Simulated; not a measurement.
Level of theory: DFT PBE, scalar-relativistic, plane waves, PAW. All cells share a 420 eV cutoff and Γ-centred k meshes spaced at most about 0.3 Å⁻¹ (about 0.25 or finer for metals, 2π included). No spin polarisation.

These are static total energies at zero pressure.

Task: Which of these relaxed structures of Sc2Si3Se is the lowest in energy?
A.

Space group R-3m:H (No. 166). a = 4.643 Å, b = 4.643 Å, c = 19.949 Å, α = 90.00°, β = 90.00°, γ = 120.00°
```csv
atom,site,symmetry,x,y,z
Sc,6c,3m,0.6667,0.3333,0.9194
Si,9d,.2/m,0.1667,0.8333,0.8333
Se,3a,-3m,0.0000,0.0000,0.0000
```

B.

Space group P-3m1 (No. 164). a = 4.105 Å, b = 4.105 Å, c = 7.572 Å, α = 90.00°, β = 90.00°, γ = 120.00°
```
atom  site  symmetry       x       y       z
  Sc    2d       3m. 0.6667  0.3333  0.7836
  Si    2d       3m. 0.6667  0.3333  0.4147
  Si    1b      -3m. 0.0000  0.0000  0.5000
  Se    1a      -3m. 0.0000  0.0000  0.0000
```

C.

Space group P6/mmm (No. 191). a = 4.865 Å, b = 4.865 Å, c = 8.054 Å, α = 90.00°, β = 90.00°, γ = 120.00°
| atom | site | symmetry | x | y | z |
| --- | --- | --- | --- | --- | --- |
| Sc | 2e | 6mm | 0.0000 | 0.0000 | 0.3061 |
| Si | 3g | mmm | 0.5000 | 0.0000 | 0.5000 |
| Se | 1a | 6/mmm | 0.0000 | 0.0000 | 0.0000 |

D.

Space group Cmmm (No. 65). a = 7.671 Å, b = 8.229 Å, c = 3.768 Å, α = 90.00°, β = 90.00°, γ = 90.00°
```tsv
atom	site	symmetry	x	y	z
Sc	4f	..2/m	0.2500	0.2500	0.5000
Si	4i	m2m	0.5000	0.3139	0.0000
Si	2d	mmm	0.0000	0.0000	0.5000
Se	2b	mmm	0.5000	0.0000	0.0000
```

Result: B. The next of these, D, lies 198 meV/atom higher. Counting Se or Si atoms around Sc (for each partner element, those within 1.25 times its shortest distance or 1.15 times the sum of covalent radii, where it is the nearest in units of that sum or under 1.3; a plus sign parts groups by distance over the sum of covalent radii): B has Sc 7+3; D has Sc 6+4; A has Sc 9; C has Sc 1+6. B holds Si–Si nets (shortest 2.46 Å); D holds Si–Si chains (shortest 2.43 Å); A holds Si–Si nets (shortest 2.32 Å); C holds Si–Si nets (shortest 2.43 Å). All come from invented guesses.

Cells relaxed within their symmetry can be saddle points. Some types were kept out of the candidates beforehand, so the set may lack a known form.
